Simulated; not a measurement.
Level of theory: DFT PBE, scalar-relativistic, plane waves, PAW. Cutoff 420 eV, Γ-centred meshes of about 0.25 Å⁻¹ or finer for metals and 0.3 Å⁻¹ for insulators (2π included), Gaussian smearing. No spin polarisation.

Structures of BeCd3Te4, relaxed with PBE:

A.

```
Be Cd Te
1.0
     6.37505    0.00000    0.00000
     0.00000    6.37505    0.00000
     0.00000    0.00000    6.37505
Be Cd Te
1 3 4
Direct
  0.00000 0.00000 0.00000
  0.50000 0.00000 0.50000
  0.00000 0.50000 0.50000
  0.50000 0.50000 0.00000
  0.22653 0.77347 0.77347
  0.77347 0.77347 0.22653
  0.77347 0.22653 0.77347
  0.22653 0.22653 0.22653
```

B.

```
Be Cd Te
1.0
    -3.18931    3.18931    6.34009
     3.18931   -3.18931    6.34009
     3.18931    3.18931   -6.34009
Be Cd Te
1 3 4
Direct
  0.00000 0.00000 0.00000
  0.25000 0.75000 0.50000
  0.75000 0.25000 0.50000
  0.50000 0.50000 0.00000
  0.66266 0.66266 0.55313
  0.33734 0.89048 0.00000
  0.89048 0.33734 0.00000
  0.10952 0.10952 0.44687
```

With PBE the energies per atom relative to A are: B −14 meV.

Question: Does r2SCAN, as single points on these cells at 500 eV, keep the order?

Answer: The order stays B < A.

```tsv
cell	group	coarse PBE screen (meV/atom, to 10)	PBE, fine mesh (meV/atom)	r2SCAN at the PBE cell (meV/atom)	r2SCAN pressure (GPa)	gap PBE (eV)	gap r2SCAN (eV)
A	P-43m	0	0	0	-1.0	1.11	1.59
B	I-42m	-10	-14	-14	-0.9	1.07	1.56
```

Energies count from A, gaps are read on the mesh, and pressure is positive in compression.

These runs have no spin–orbit coupling, which can matter for Te. Kohn–Sham gaps at this level usually fall short of measured ones. The missing spin–orbit coupling can work the other way here. With atoms moved at random, A came back. B had no clear such test and can be a saddle point.

Wall-clock times with 8 atoms in the input, where recorded: r2SCAN single point (2 runs), 38 s to 1.8 min each; PBE cell relaxation (2 runs), 43 s to 4.3 min each. They ran on one thread of Intel Xeon Platinum 8259CL (Skylake/Cascade Lake). Launch command: `dft run input.yaml --threads 1 --pin off --max-ram 2560MiB --backend cpu --events-out ev --progress --plain --runs-dir out`. This isn't a like-for-like benchmark. The hosts were shared with other jobs. The program was a development build.
